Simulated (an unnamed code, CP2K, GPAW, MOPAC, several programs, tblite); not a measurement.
Al₃BP₄ (ordering on zincblende) from semi-empirical methods to plane-wave DFT

Al₃BP₄ as one 8-atom ordering (P-43m) on the zincblende lattice, relaxed with r2SCAN in the unnamed code, was computed with several methods. The symmetry is P-43m (No. 215, cubic); conventional cell a = 5.256 Å, 18.15 Å³ an atom. B has 4 P at 2.06 Å; P has 1 B at 2.06 Å and 3 Al at 2.35 Å; Al has 4 P at 2.35 Å. The structure was generated, not taken from experiment, and needn't be the ground state; spin polarisation is off.

```yaml
crystal:
  lattice:
    - [5.25553, 0.00000, 0.00000]
    - [0.00000, 5.25553, 0.00000]
    - [0.00000, 0.00000, 5.25553]
  atoms:
    - { symbol: B, position: [0.00000, 0.00000, 0.00000] }
    - { symbol: P, position: [0.22680, 0.22680, 0.22680] }
    - { symbol: Al, position: [0.50000, 0.50000, 0.00000] }
    - { symbol: P, position: [0.77320, 0.77320, 0.22680] }
    - { symbol: Al, position: [0.50000, 0.00000, 0.50000] }
    - { symbol: P, position: [0.77320, 0.22680, 0.77320] }
    - { symbol: Al, position: [0.00000, 0.50000, 0.50000] }
    - { symbol: P, position: [0.22680, 0.77320, 0.77320] }
```

Gaps and times are for a single point on this cell; volume and bulk modulus come from each method's own relaxation or energy curve at fixed shape, which is too stiff where a cell has free coordinates or axes. Times are rough, from shared hosts (Arm Neoverse V1), and each method has its own mesh and cell size. A dagger marks a closed or tiny gap in a crystal that DFT finds insulating: a failure of the method or a wrong SCF state. A double dagger marks a value from a curve with shape and coordinates held. PM6 (MOPAC), PM7 (MOPAC), GFN1-xTB (tblite), GFN2-xTB (tblite) treat a cluster of cells at its zone centre, which samples few k points: where these miss a band edge, the gap comes out too large for that reason alone. Gaps from k meshes are read at a limited set of points (mesh, symmetry points, PBE's band edges), so each method's own least gap may be somewhat smaller. xTB and the PM methods were fitted mostly to molecules, and can miss a solid's gap by electronvolts. Minimal bases can be far off for gaps. GLLB-SC's gap includes the derivative discontinuity. d marks a direct gap, i an indirect one (no mark: not told apart), a dash a value that wasn't computed or didn't pass its checks.

```json
{"method": "light PBE (260 eV, its own mesh)", "kind": "light plane-wave", "gap (eV)": "1.06 i", "own volume (Å³/atom)": "–", "bulk modulus (GPa)": "–", "atoms computed": "8", "processor time": "1.4 s"}
{"method": "GFN1-xTB (tblite)", "kind": "tight binding", "gap (eV)": "0.27†", "own volume (Å³/atom)": "–", "bulk modulus (GPa)": "–", "atoms computed": "64", "processor time": "–"}
{"method": "GFN2-xTB (tblite)", "kind": "tight binding", "gap (eV)": "1.30", "own volume (Å³/atom)": "18.67‡", "bulk modulus (GPa)": "91‡", "atoms computed": "64", "processor time": "–"}
{"method": "PBE", "kind": "semilocal", "gap (eV)": "1.07 i", "own volume (Å³/atom)": "18.37", "bulk modulus (GPa)": "96‡", "atoms computed": "8", "processor time": "8.8 s"}
{"method": "PBE/SZV (CP2K)", "kind": "small basis", "gap (eV)": "2.68 i", "own volume (Å³/atom)": "19.32‡", "bulk modulus (GPa)": "92‡", "atoms computed": "8", "processor time": "–"}
{"method": "PM7 (MOPAC)", "kind": "semi-empirical", "gap (eV)": "4.00", "own volume (Å³/atom)": "18.86‡", "bulk modulus (GPa)": "158‡", "atoms computed": "64", "processor time": "–"}
{"method": "PM6 (MOPAC)", "kind": "semi-empirical", "gap (eV)": "6.46", "own volume (Å³/atom)": "–", "bulk modulus (GPa)": "–", "atoms computed": "64", "processor time": "–"}
{"method": "r2SCAN", "kind": "semilocal", "gap (eV)": "1.31 i", "own volume (Å³/atom)": "18.15", "bulk modulus (GPa)": "103‡", "atoms computed": "8", "processor time": "20 s"}
{"method": "GLLB-SC (GPAW)", "kind": "model potential", "gap (eV)": "1.80", "own volume (Å³/atom)": "–", "bulk modulus (GPa)": "–", "atoms computed": "8", "processor time": "–"}
{"method": "PBE/DZVP (CP2K)", "kind": "small basis", "gap (eV)": "1.06 i", "own volume (Å³/atom)": "18.38‡", "bulk modulus (GPa)": "95‡", "atoms computed": "8", "processor time": "–"}
```

Against r2SCAN (1.31 eV) and with closed or daggered gaps left aside, the nearest gap at the points sampled is that of GFN2-xTB (tblite) (-0.01 eV) and the farthest that of PM6 (MOPAC) (+5.15 eV). r2SCAN is only a yardstick of convenience: semilocal gaps usually lie below measured ones, which GLLB-SC and hybrids aim to mend.

Volumes against r2SCAN's: PBE +1.2 %.
